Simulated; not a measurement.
Cu Kα1 powder pattern (kinematic, no thermal factors).
| 2θ (°) | relative intensity |
| --- | --- |
| 14.44 | 100 |
| 19.07 | 4 |
| 24.00 | 80 |
| 29.12 | 3 |
| 33.34 | 23 |
| 35.04 | 31 |
| 36.51 | 18 |
| 38.69 | 43 |
| 41.50 | 44 |
| 44.85 | 52 |
| 48.64 | 23 |
| 51.98 | 1 |
| 54.24 | 15 |
| 56.56 | 13 |
| 59.59 | 5 |
| 60.25 | 2 |
| 60.37 | 3 |
| 60.69 | 11 |
| 61.67 | 4 |
| 63.92 | 2 |
| 67.68 | 15 |
| 70.03 | 12 |
| 70.64 | 16 |
| 70.74 | 9 |
| 71.94 | 6 |
| 74.04 | 2 |
| 75.22 | 7 |
| 77.19 | 5 |
| 77.57 | 2 |
| 77.87 | 2 |
| 80.78 | 4 |
| 81.07 | 2 |
| 82.99 | 3 |
| 83.66 | 2 |
| 84.81 | 5 |
| 87.39 | 1 |
| 89.87 | 7 |
| 89.96 | 5 |

The pattern is computed from a structure relaxed with DFT PBE, scalar-relativistic, plane waves, PAW. No spin polarisation. Its elements are Al, F, Sr.

Problem. Give the structure.

Solution. SrAl2F6.
Space group P-6m2 (No. 187). a = 5.370 Å, b = 5.370 Å, c = 6.129 Å, α = 90.00°, β = 90.00°, γ = 120.00°
```tsv
atom	site	symmetry	x	y	z
Sr	1a	-6m2	0.0000	0.0000	0.0000
Al	1e	-6m2	0.6667	0.3333	0.0000
Al	1d	-6m2	0.3333	0.6667	0.5000
F	6n	.m.	0.5127	0.0253	0.8106
```

A pattern alone doesn't exclude other cells with like lines; this is the one computed.

The structure comes from a generated guess; another structure or a mixture of phases may lie lower.

Wall-clock times with 9 atoms in the input, where recorded: PBE cell relaxation, 2.4 min; PBE single point, 5.8 min. They ran on one thread of Intel Xeon at 2.5 GHz (Skylake/Cascade Lake). Launch command: `dft run input.yaml --threads 1 --pin off --max-ram 2560MiB --backend cpu --events-out ev --progress --plain --runs-dir out`. Each time covers all that its run computed. The hosts were shared, and the program was a development build.
